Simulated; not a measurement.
# Is this GaP structure a true minimum?

It was reached by relaxing an invented guess, and it needn't be the stable form of this composition.

The calculation used DFT PBE, scalar-relativistic, plane waves, PAW. Cutoff 420 eV; k points 12×12×8 on the computed 4-atom cell (Γ-centred); Gaussian smearing, width 0.10 eV; no spin polarisation.

The cell below (4 atoms, space group P-3m1 (No. 164)) is relaxed within its symmetry.

```cif
data_structure
_symmetry_space_group_name_H-M 'P 1'
_symmetry_Int_Tables_number 1
_cell_length_a 3.8180
_cell_length_b 3.8180
_cell_length_c 6.3262
_cell_angle_alpha 90.000
_cell_angle_beta 90.000
_cell_angle_gamma 120.000
_cell_volume 79.86
loop_
_atom_site_label
_atom_site_type_symbol
_atom_site_fract_x
_atom_site_fract_y
_atom_site_fract_z
_atom_site_occupancy
Ga1 Ga 0.33333 0.66667 0.67371 1
Ga2 Ga 0.66667 0.33333 0.32629 1
P1 P 0.00000 0.00000 0.82648 1
P2 P 0.00000 0.00000 0.17352 1
```

For the test a repeat of it with 8 atoms (edges 3.82, 3.82, 12.65 Å) was strained at random (σ = 1.5 % a component), the atoms were moved at random (σ = 0.10 Å), and all was relaxed again on a coarse 6×6×2 mesh (in the run’s order of axes) with 0.20 eV smearing, with no symmetry imposed.

Weakly bound directions are ill-defined at this level, which has no dispersion term.

Problem. What happens?

Solution. It doesn't return. The energy falls by 203 meV/atom on that mesh, the volume changes by 5.3 %, and the end has space group R-3m (No. 166) at a loose tolerance. Relaxed again on a 12×12×12 mesh with 0.02 eV smearing, the new structure lies 205 meV/atom below the first (mesh in the axes of the run's cell; the cell below is made exact in the group named). Space group R-3m (No. 166), trigonal, a = 3.885 Å, c = 19.304 Å. Ga has 3 P at 2.40 Å and 1 Ga at 2.49 Å; P is surrounded by 1 P at 2.22 Å and 3 Ga at 2.40 Å.

```cif
data_structure
_symmetry_space_group_name_H-M 'R-3m:H'
_symmetry_Int_Tables_number 166
_cell_length_a 3.8847
_cell_length_b 3.8847
_cell_length_c 19.3037
_cell_angle_alpha 90.000
_cell_angle_beta 90.000
_cell_angle_gamma 120.000
_cell_volume 252.28
loop_
_atom_site_label
_atom_site_type_symbol
_atom_site_symmetry_multiplicity
_atom_site_Wyckoff_symbol
_atom_site_fract_x
_atom_site_fract_y
_atom_site_fract_z
_atom_site_occupancy
Ga1 Ga 6 c 0.66667 0.33333 0.89776 1
P1 P 6 c 0.00000 0.00000 0.94248 1
```

Wall-clock times, where recorded: PBE single point (8 atoms), 5 s; PBE cell relaxation (3 runs, 4 to 8 atoms), 53 s to 3.6 min each. They ran on one thread of Intel Xeon Platinum 8488C (Sapphire Rapids). Launch command: `dft run input.yaml --threads 1 --pin off --max-ram 2560MiB --backend cpu --events-out ev --progress --plain --runs-dir out`. Each time covers all that its run computed. The hosts were shared, so the times are rough. The program was a development build.
